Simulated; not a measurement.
Computed with DFT PBE, scalar-relativistic, plane waves, PAW. All cells share a 420 eV cutoff and Γ-centred k meshes spaced at most about 0.3 Å⁻¹ (about 0.25 or finer for metals, 2π included). No spin polarisation.

Each guess is relaxed in cell and atoms at zero pressure, on a coarse mesh first where it starts far from rest and then on a converged one. The steps can't lower the symmetry of the start, but it can rise. Energies are static (0 K, no zero-point motion).

Two unrelaxed guesses for SiPbS3:

A.

```cif
data_structure
_symmetry_space_group_name_H-M 'Pm-3m'
_symmetry_Int_Tables_number 221
_cell_length_a 4.7190
_cell_length_b 4.7190
_cell_length_c 4.7190
_cell_angle_alpha 90.000
_cell_angle_beta 90.000
_cell_angle_gamma 90.000
_cell_volume 105.09
loop_
_atom_site_label
_atom_site_type_symbol
_atom_site_symmetry_multiplicity
_atom_site_Wyckoff_symbol
_atom_site_fract_x
_atom_site_fract_y
_atom_site_fract_z
_atom_site_occupancy
Si1 Si 1 b 0.50000 0.50000 0.50000 1
Pb1 Pb 1 a 0.00000 0.00000 0.00000 1
S1 S 3 c 0.00000 0.50000 0.50000 1
```

B.

```cif
data_structure
_symmetry_space_group_name_H-M 'Cmmm'
_symmetry_Int_Tables_number 65
_cell_length_a 3.7982
_cell_length_b 8.8816
_cell_length_c 7.6764
_cell_angle_alpha 90.000
_cell_angle_beta 90.000
_cell_angle_gamma 90.000
_cell_volume 258.96
loop_
_atom_site_label
_atom_site_type_symbol
_atom_site_symmetry_multiplicity
_atom_site_Wyckoff_symbol
_atom_site_fract_x
_atom_site_fract_y
_atom_site_fract_z
_atom_site_occupancy
Si1 Si 2 c 0.50000 0.00000 0.50000 1
Pb1 Pb 2 a 0.00000 0.00000 0.00000 1
S1 S 4 k 0.00000 0.00000 0.73350 1
S2 S 2 d 0.00000 0.00000 0.50000 1
```

Problem. Do they relax into the same structure? If not, which is lower?

Solution. No. A ends lower, by 0.71 eV/atom. A: Pm-3m at 21.0 Å³/atom → Pm-3m (cubic perovskite type) at 20.1 Å³/atom; B: Cmmm at 25.9 Å³/atom → P4/mmm at 24.8 Å³/atom. Counting S atoms around Pb and Si (those within 1.25 times the shortest such distance or 1.15 times the sum of covalent radii, 1.27 where that leaves under three; the shortest distance is added where it exceeds 1.18 times the sum of covalent radii), the end of A has Si 6, Pb 12 from 3.3 Å and the end of B has Si 4, Pb 2. The end of B holds S–S units of three or more atoms (shortest 2.23 Å); in the end of A the shortest S–S distance is 3.29 Å. End of A. Conventional cell: a = 4.651 Å. Si has 6 S at 2.33 Å; Pb has 12 S at 3.29 Å; S is surrounded by 2 Si at 2.33 Å, 4 Pb at 3.29 Å and 8 S at 3.29 Å. End of B. Conventional cell: a = 3.517 Å, c = 10.031 Å. Around Si lie 4 S at 2.49 Å; around Pb lie 2 S at 2.78 Å and 4 Pb at 3.52 Å; S on a site of symmetry 4mm has 1 S at 2.23 Å and 1 Pb at 2.78 Å; 1 more site not described.

Ends held by symmetry can be saddle points. Neither end is the lowest form computed: that has space group Pm (No. 6) and lies 0.37 eV/atom below the better end. Spin–orbit coupling, which can matter for Pb, is left out. Some candidate types were left out of the draw beforehand, so a known form may be missing.
